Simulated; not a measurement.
Suppose ZnSe takes space group P3_121 (No. 152), with Zn on 3a; Se on 3b. A trial structure of ZnSe was built thus: 4-connected net, two elements alternating.

Method: DFT PBE, scalar-relativistic, plane waves, PAW. Cutoff 420 eV, Γ-centred mesh, Gaussian smearing, no spin polarisation.

The zero of energy is the elements' standard structures at the same level; no fitted shifts are applied.

Question: Predict the relaxed structure.

Answer:

Space group P3_121 (No. 152). a = 6.395 Å, b = 6.395 Å, c = 3.901 Å, α = 90.00°, β = 90.00°, γ = 120.00°
```
atom  site  symmetry       x       y       z
  Zn    3a       .2.  0.6135  0.6135  0.0000
  Se    3b       .2.  0.0000  0.6323  0.1667
```

Zn has 4 Se at 2.50–2.51 Å; Se has 4 Zn at 2.50–2.51 Å. Another local minimum with the same sites may exist.

Question: Where does its energy lie, and is it a metal?

Answer: The energy over the elements is −0.605 eV/atom and the gap on the 6×6×8 mesh of the 6-atom cell is 1.00 eV. A negative formation energy is needed for stability but isn't enough: competing phases decide.

The last run used Gaussian smearing of 0.02 eV. Kohn–Sham gaps at this level usually fall short of measured ones. The reference form of Se is held partly by dispersion forces, which this level lacks. A later test with randomly moved atoms came back to the same energy, though modes that don't fit the test's cell weren't probed.

Wall times with 6 atoms in the input, where recorded: PBE single point, 9.3 s; PBE cell relaxation (2 runs), 70 s to 2.1 min each. They ran on one thread of Arm Neoverse V1. Launch command: `dft run input.yaml --threads 1 --pin off --max-ram 2560MiB --backend cpu --events-out ev --progress --plain --runs-dir out`. This isn't a like-for-like benchmark. The hosts were shared, so the times are rough. The program was a development build.
